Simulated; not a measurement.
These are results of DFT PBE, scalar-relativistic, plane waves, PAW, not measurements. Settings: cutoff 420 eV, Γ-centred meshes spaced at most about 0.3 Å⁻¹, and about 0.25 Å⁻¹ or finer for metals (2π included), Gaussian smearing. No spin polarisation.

Temperature and zero-point effects are left out.

Compare these two cells of AlV₂N₃, each relaxed at this level.

A.

```cif
data_structure
_symmetry_space_group_name_H-M 'P-6m2'
_symmetry_Int_Tables_number 187
_cell_length_a 2.7745
_cell_length_b 2.7745
_cell_length_c 7.8389
_cell_angle_alpha 90.000
_cell_angle_beta 90.000
_cell_angle_gamma 120.000
_cell_volume 52.26
loop_
_atom_site_label
_atom_site_type_symbol
_atom_site_symmetry_multiplicity
_atom_site_Wyckoff_symbol
_atom_site_fract_x
_atom_site_fract_y
_atom_site_fract_z
_atom_site_occupancy
Al1 Al 1 f 0.66667 0.33333 0.50000 1
V1 V 2 i 0.66667 0.33333 0.83262 1
N1 N 1 c 0.33333 0.66667 0.00000 1
N2 N 2 h 0.33333 0.66667 0.33630 1
```

B.

```cif
data_structure
_symmetry_space_group_name_H-M 'P-3m1'
_symmetry_Int_Tables_number 164
_cell_length_a 2.9260
_cell_length_b 2.9260
_cell_length_c 7.0545
_cell_angle_alpha 90.000
_cell_angle_beta 90.000
_cell_angle_gamma 120.000
_cell_volume 52.30
loop_
_atom_site_label
_atom_site_type_symbol
_atom_site_symmetry_multiplicity
_atom_site_Wyckoff_symbol
_atom_site_fract_x
_atom_site_fract_y
_atom_site_fract_z
_atom_site_occupancy
Al1 Al 1 b 0.00000 0.00000 0.50000 1
V1 V 2 d 0.66667 0.33333 0.85205 1
N1 N 2 d 0.33333 0.66667 0.66187 1
N2 N 1 a 0.00000 0.00000 0.00000 1
```

Question: Which is lower in energy, and by how much?

Answer: B is lower, by 82 meV/atom. A has Al and V ordered on tungsten carbide sites, space group P-6m2 (No. 187), 8.7 Å³/atom and no gap on its mesh; B has Al and V ordered on rock salt sites, space group P-3m1 (No. 164), 8.7 Å³/atom and no gap. Counting N atoms around Al and V (those within 1.25 times the shortest such distance or 1.15 times the sum of covalent radii, 1.27 where that leaves under three), A and B both have Al 6, V 6. Both come from invented guesses. The lowest form computed isn't among them: it has space group P6_3/mmc (No. 194), 10.2 Å³/atom and lies 19 meV/atom below the best shown.

Cells relaxed within their symmetry can be saddle points. Some types were kept out of the candidates beforehand, so the set may lack a known form.
